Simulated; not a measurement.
Computed with DFT PBE, scalar-relativistic, plane waves, PAW. All cells share a 420 eV cutoff and Γ-centred k meshes spaced at most about 0.3 Å⁻¹ (2π included). No spin polarisation.

All energies are static (0 K, no zero-point motion).

Compare these two cells of AlB₂N₃, each relaxed at this level.

1.

```xyz
12
Lattice="4.0752 -2.3528 0.0000 4.0752 2.3528 0.0000 0.0000 0.0000 6.7674" Properties=species:S:1:pos:R:3 pbc="T T T"
Al    4.0752   -1.4852    5.0755
Al    4.0752    1.4852    1.6918
B     2.7090    0.8567    5.0755
B     5.4414    0.8567    5.0755
B     2.7090   -0.8567    1.6918
B     5.4414   -0.8567    1.6918
N     2.5181    0.5945    1.6918
N     4.0752   -1.4175    1.6918
N     5.6324    0.5945    1.6918
N     2.5181   -0.5945    5.0755
N     4.0752    1.4175    5.0755
N     5.6324   -0.5945    5.0755
```

2.

```xyz
12
Lattice="4.6657 0.0000 0.0000 -2.3160 4.0507 0.0000 -0.0770 -0.4424 7.0225" Properties=species:S:1:pos:R:3 pbc="T T T"
Al    1.8805    3.2427    0.9930
Al    0.3922    0.3656    6.0295
B     1.9338    0.5990    1.4591
B    -0.4413    1.9771    1.4591
B     2.7140    1.6313    5.5635
B     0.3389    3.0093    5.5634
N     2.1324    0.3057    5.4828
N     1.7988    2.7896    5.9387
N    -0.5228    1.8461    5.4799
N     2.7955    1.7622    1.5426
N     0.4739    0.8187    1.0839
N     0.1403    3.3026    1.5397
```

Problem. Which would you expect to be lower, and how large is the difference?

Solution. Cell 2 is lower, by 50 meV/atom. Cell 1 has space group Cmcm (No. 63), 10.8 Å³/atom and a gap of 3.47 eV on its mesh; cell 2 has space group P-1 (No. 2), 11.1 Å³/atom and a gap of 3.71 eV. Counting N atoms around Al and B (those within 1.25 times the shortest such distance or 1.15 times the sum of covalent radii; a plus sign parts nearer from farther groups), cell 1 has Al 3, B 3 and cell 2 has Al 3+1, B 3. Origin: cell 1, invented; cell 2, invented, then shaken at random and relaxed again. Shaken at random and relaxed again, cell 1 falls into cell 2, 50 meV/atom lower, so it is a saddle point or a shallow minimum. The lowest form computed isn't among them: it has space group Cm (No. 8), 9.1 Å³/atom and lies 29 meV/atom below the best shown.

Weakly bound directions are ill-defined at this level, which has no dispersion term (Cmcm, P-1), and this can change margins and order among such cells. Kohn–Sham gaps at this level usually fall short of measured ones. Cells without such a test can be saddle points. Some candidate types were left out of the draw beforehand, so a known form may be missing.
